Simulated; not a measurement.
**Cu2B: from a trial structure to a relaxed crystal**

Computed with DFT r2SCAN, scalar-relativistic, plane waves, PAW.

Cu2B was placed on the AlB2 structure type (P6/mmm, No. 191), with B in place of Al, Cu in place of B, at a guessed volume.

Input of the last, converged step (default PAW datasets):

```yaml
crystal:
  lattice:
    - [3.9147385781, 0.0, 0.0]
    - [-1.957369289, 3.3902630578, 0.0]
    - [0.0, 0.0, 2.277953701]
  atoms:
    - { symbol: Cu, position: [0.3333333333, 0.6666666667, 0.5] }
    - { symbol: Cu, position: [0.6666666667, 0.3333333333, 0.5] }
    - { symbol: B, position: [0.0, 0.0, 0.0] }
basis:
  ecutwfc: 500
kpoints:
  mp_grid: { grid: [12, 12, 20] }
hamiltonian:
  xc: r2scan
scf:
  occupations: { method: gaussian, width: 0.1 }
output:
  forces: true
  stress: true
  eigenvalues: true
relax:
  adjacent_minimum: "off"
  f_tol: 0.01
  max_steps: 80
  cell: { stress_tol: 0.05 }
```

Launched as:

```bash
dft run input.yaml --threads 1 --pin off --max-ram 2560MiB --backend cpu --events-out ev --progress --plain --runs-dir out
```

It took 70 s on 1 thread of Arm Neoverse V2, on a shared host, peak memory 0.52 GiB.

End of the output:

```
SCF converged after 5 iterations
Free energy (F): -13416.463337 eV
Harris-Foulkes:  -13416.463337 eV  (|F-HF|=5.46e-12)
Internal energy: -13416.459507 eV  (E = F + TS)
E sigma→0 (E₀):  -13416.461422 eV
Entropy (-TS):   -0.003830 eV (-1.277 meV/atom)
Fermi energy:    16.106372 eV
--- Per-component energies (eV) ---
  E_band       = -785.124174
  E_kinetic    = 641.818593
  E_local      = -9267.965398  (includes V_loc(G=0)·N_el)
  E_nonlocal   = 808.357075
  E_hartree    = 4146.744173
  E_xc         = -197.126368
  E_vxc        = -288.055965  (∫ρ·V_xc dr)
  E_paw        = -3440.254448  (= ΣΔE_a)
  E_vpaw       = -992.556990  (= ΣTr[D̂ρ^β])
  E_aug_tail   = 0.000293  (compensation charges beyond the density's cutoff)
  E_vtau       = 19.789380  (kinetic-family band-sum trace: ∫τ·v_τ [+ j·A + Jᵃ·Aᵃ] dr)
  E_ewald      = -6107.412769
  E_core_change = -0.620658  (= ΣΔE_core)
  E_smearing   = -0.003830  (= −TS)
  E_closure    = 0.000000  (closes the sum)
  Σ components = -13416.463337   (vs F -13416.463337, Δ=0.00e0)
--- Forces (eV/Å), atoms counted from 1 ---
  atom   1  Cu     0.00000000     0.00000000     0.00000000
  atom   2  Cu     0.00000000     0.00000000     0.00000000
  atom   3  B      0.00000000     0.00000000     0.00000000
  max |Σ_I F_I| component: 0.00e0 eV/Å
--- Stress (GPa, compression-positive) ---
        0.002107       0.000000       0.000000
        0.000000       0.002107       0.000000
        0.000000       0.000000       0.025943
  P = ⅓ Tr σ = 0.0101 GPa (0.101 kbar)
--- Relaxed structure (3 steps of the walk, 3 accepted, 1 SCFs on fresh bases) ---
  F+E_penalty+E_count = -13416.46333739 eV   max|allowed force component| = 6.939e-17 eV/Å   (the final SCF, on the basis selected at the relaxed cell)
  cell:  # Å, volume = 30.1905 Å³
    - [3.903040, 0.000000, 0.000000]
    - [-1.951520, 3.380132, 0.000000]
    - [0.000000, 0.000000, 2.288408]
  atoms:
    - { symbol: Cu, position: [0.333333, 0.666667, 0.500000] }
    - { symbol: Cu, position: [0.666667, 0.333333, 0.500000] }
    - { symbol: B, position: [0.000000, 0.000000, 0.000000] }
```

Absolute energies hang on the potentials; compare differences alone.

The result has space group P6/mmm (No. 191). Cu has 5 Cu at 2.25–2.29 Å and 6 B at 2.53 Å; B is coordinated by 2 B at 2.29 Å and 12 Cu at 2.53 Å.

Against the elements it lies at 0.86 eV/atom. Energies over the elements count from the elements' standard structures at the same level, with no empirical corrections.

The k mesh leaves about 4 meV/atom of noise in metals.

Symmetry constrained the relaxation, so the result can be a saddle point.